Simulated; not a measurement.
## Relaxing vanadium (hcp)

Method: DFT, PBE, plane waves (420 eV) with PAW, scalar-relativistic.

k-point mesh 13×13×7, Fermi-Dirac smearing 0.05 eV, starting moments 1.00 ×2 μB. Cell and atoms relax.

Starting structure:

```xyz
2
Lattice="2.6941 0.0000 0.0000 -1.3470 2.3331 0.0000 0.0000 0.0000 4.3994" Properties=species:S:1:pos:R:3 pbc="T T T"
V     0.0000    1.5554    1.0999
V     1.3470    0.7777    3.2996
```

What cell does the relaxation end in?

P6_3/mmc with a = 2.612 Å, c = 4.684 Å (c/a = 1.794); 13.84 Å³ per atom against 13.83 at the start (0.1 %).

How much energy does the relaxation gain?

33.9 meV per atom.

Path of the relaxation (the plane waves are chosen anew near the end, which can shift the energy a little):

```csv
step,E − E(final) (meV/atom),V (Å³/atom),P (GPa),max force (eV/Å)
0,33.88,13.827,0.55,0.000
1,16.69,13.874,-0.25,0.000
2,12.62,13.394,5.95,0.000
3,2.61,14.064,-2.87,0.000
4,0.62,13.800,0.38,0.000
5,0.36,13.828,0.01,0.000
6,0.01,13.828,0.10,0.000
7,0.00,13.836,0.01,0.000
8,0.00,13.836,0.01,0.000
```

Which magnetic state does it end in?

non-magnetic.

Timing: a run of the PBE relaxation behind this (2 atoms in its input) needed 26 s on 2 threads of Arm Neoverse V1, with a peak memory of 0.34 GiB. The command was `dft run input.yaml --threads 2 --pin off --max-ram 6144MiB --backend cpu --events-out ev --progress --plain --runs-dir out`. The host was shared, and the program was a development build.
